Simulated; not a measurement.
**Computed properties of CsH**

```yaml
crystal:
  lattice:
    - [5.34254, 0.00000, 0.00000]
    - [-2.67127, 4.62678, 0.00000]
    - [0.00000, 0.00000, 6.41277]
  atoms:
    - { symbol: Cs, position: [0.33333, 0.66667, 0.93801] }
    - { symbol: Cs, position: [0.66667, 0.33333, 0.43801] }
    - { symbol: H, position: [0.33333, 0.66667, 0.43799] }
    - { symbol: H, position: [0.66667, 0.33333, 0.93799] }
```

Atom numbers follow the list: Cs1, Cs2, H3, H4.

Conventional cell: a = 5.343 Å, b = 5.343 Å, c = 6.413 Å, α = 90.00°, β = 90.00°, γ = 120.00°. Around Cs (atom 1) lie 5 H at 3.08 to 3.21 Å. Around H (atom 3) lie 5 Cs at 3.08 to 3.21 Å.

The cell was built from the wurtzite type and relaxed in the same program, and has space group P6_3/mmc; it needn't be a known or the stable phase. The relaxation left the symmetry of that type.

Spin–orbit coupling is left out, though it moves levels of the heavy atoms by tenths of an eV or more.

Methods: DFT, PBE, all-electron LAPW, scalar-relativistic; DFT, PBE, PAW with the program's default frozen-core files, scalar-relativistic; DFT, PBE, all-electron PAW with datasets made for the crystal, scalar-relativistic.

For LAPW: a Γ-centred 12×12×6 k mesh, Fermi–Dirac smearing of 0.05 eV, basis error target 1 meV/atom, no spin polarisation. PAW takes a cutoff of 420 eV at this cell. The crystal-made all-electron datasets (AE datasets) take a cutoff of 160 eV at this cell. The runs share mesh, smearing and spin set-up. Values come from LAPW unless marked.

Spin–orbit coupling is left out, which moves gradients at and beside heavy atoms by some per cent and at worst by a factor of two.

- Band gap: 2.96 eV
- Smallest direct gap on the path: 3.09 eV
- Löwdin charges (with 0.15 e of the cell spilling out of the atomic basis, so their sizes and signs hang on that basis): Cs1 0.71, H3 -0.64 e
- Bader charges (from the PAW run): Cs1 +0.74, H3 -0.74 e
- Field gradients Vzz (crystal-made datasets): Cs1 -1.11 (η = 0.00), H3 0 (under 0.004) in 10²¹ V/m²
- Volume per atom: 267.4 bohr³
- Pressure at this cell: 0.00 GPa

Time and hardware: 3 timed runs behind this (inputs of 4 atoms) took 23 to 38 s of wall time each, on one thread (processor not recorded). The program was a development build.
